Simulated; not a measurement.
# What DFT gives for La₂Cu₂Se₂O

```yaml
crystal:
  lattice:
    - [4.12991, -0.02871, 0.09517]
    - [-0.02871, 4.18554, 0.04653]
    - [0.20586, 0.10065, 9.00262]
  atoms:
    - { symbol: Cu, position: [0.21806, 0.75889, 0.52220] }
    - { symbol: Cu, position: [0.75154, 0.22166, 0.51004] }
    - { symbol: La, position: [0.28893, 0.30883, 0.14781] }
    - { symbol: La, position: [0.78043, 0.74330, 0.86416] }
    - { symbol: Se, position: [0.23081, 0.21063, 0.62370] }
    - { symbol: Se, position: [0.78473, 0.78268, 0.34012] }
    - { symbol: O, position: [0.23728, 0.74685, 0.00593] }
```

The numbers come from plane-wave PAW DFT: r2SCAN, with U_eff = 3.7 eV on Cu d (all-electron-ortho-atomic projectors), collinear spin, 500 eV, 4×4×2 (shifted by 0.5, 0, 0.5 steps) k points, fermi-dirac occupations (width 0.0496 eV). Nothing was relaxed.

The state carries no moments; the state need not be the lowest.

Problem. Metal or insulator?

Solution. Counting bands on this mesh leaves a gap of 0.18 eV, but it is narrow, so a finer mesh and a narrower smearing would have to settle it.

Problem. Describe some of the short contacts.

Solution. Cu–Se at 2.12 Å: least valence density 0.75 e/Å³ and ELF 0.36 there. La–O at 2.23 Å: least valence density 0.63 e/Å³ and ELF 0.28 there. These are pseudo-fields; inside the PAW spheres they differ from the all-electron ones.

Problem. Which atom feels the largest force, and which way?

Solution. The largest is on Se5: 4.26 eV/Å, components (0.67, 2.56, 3.35). It makes 153° with the line to a nearest neighbour, Cu1 at 2.12 Å, pointing away from it.

Problem. What does the stress say?

Solution. The pressure is 0.9 GPa (compression positive), so with the atoms held at these fractions the cell would first expand; the forces are large, so a full relaxation may end otherwise. The principal stresses -0.3, 0.9, 2.1 GPa differ, so its shape would change too.

Problem. Give the Bader charges.

Solution. Bader charges in e: La +1.26 to +1.53, Cu +0.31, Se -1.11 to -0.93, O -1.38. In the mean La gives up most and O takes most.

Origin: a cell with a point defect, so it need not be a known compound. Caveats: the input typed no starting moments; the k mesh is coarse if the cell is a metal; atoms or cell far from equilibrium; the gap is not wide against the smearing.

The run behind this (7 atoms in its input) needed 2.5 min of wall time on one thread (processor not recorded). The program was a development build.
